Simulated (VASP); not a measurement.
IrSe2, 3 atoms in the cell. Symmetry: Fm-3m, No. 225, cubic system. The conventional cell has a = 6.244 Å, b = 6.244 Å, c = 6.244 Å, α = 90.00°, β = 90.00°, γ = 90.00°. Ir (site symmetry m-3m) is surrounded by 8 Se at 2.70 Å. Around Se (site symmetry -43m) lie 4 Ir at 2.70 Å. The cell comes from a database or a generator and needn't be the stable form of this composition.

```yaml
Program: VASP 6.6.1
Task: single point
Functional: PBE
Potentials_or_basis: VASP PAW PBE potentials, release 64 (Ir, Se)
Cutoff: 520 eV
k_mesh: 5 × 5 × 5
Occupations: gaussian, width 0.05 eV
Spin: collinear spin, ferromagnetic start
Starting_moments: "[0.6, 0.0, 0.0] μB"
Fixed_moment: 1 μB
Hubbard_terms: Ir d U = 3 eV
Further_INCAR_settings: ALGO = Fast; EDIFF = 1e-06; NBANDS = 22
```

Potentials or basis: VASP PAW PBE potentials, release 64 (Ir, Se).

Launch:

```console
$ cat potpaw_PBE.64/Ir/POTCAR potpaw_PBE.64/Se/POTCAR > POTCAR
$ mpirun -np 1 vasp_std > vasp.out
```

Hardware: 1 thread of Intel(R) Xeon(R) Platinum 8375C CPU @ 2.90GHz (Ice Lake), with other jobs on the host.

Question: How long does it take, and how much memory?

Answer: Wall time 72 s on 1 thread of Intel(R) Xeon(R) Platinum 8375C CPU @ 2.90GHz (Ice Lake) (shared host), peak memory 0.24 GiB. Counts: scf iterations 15, k points 10.
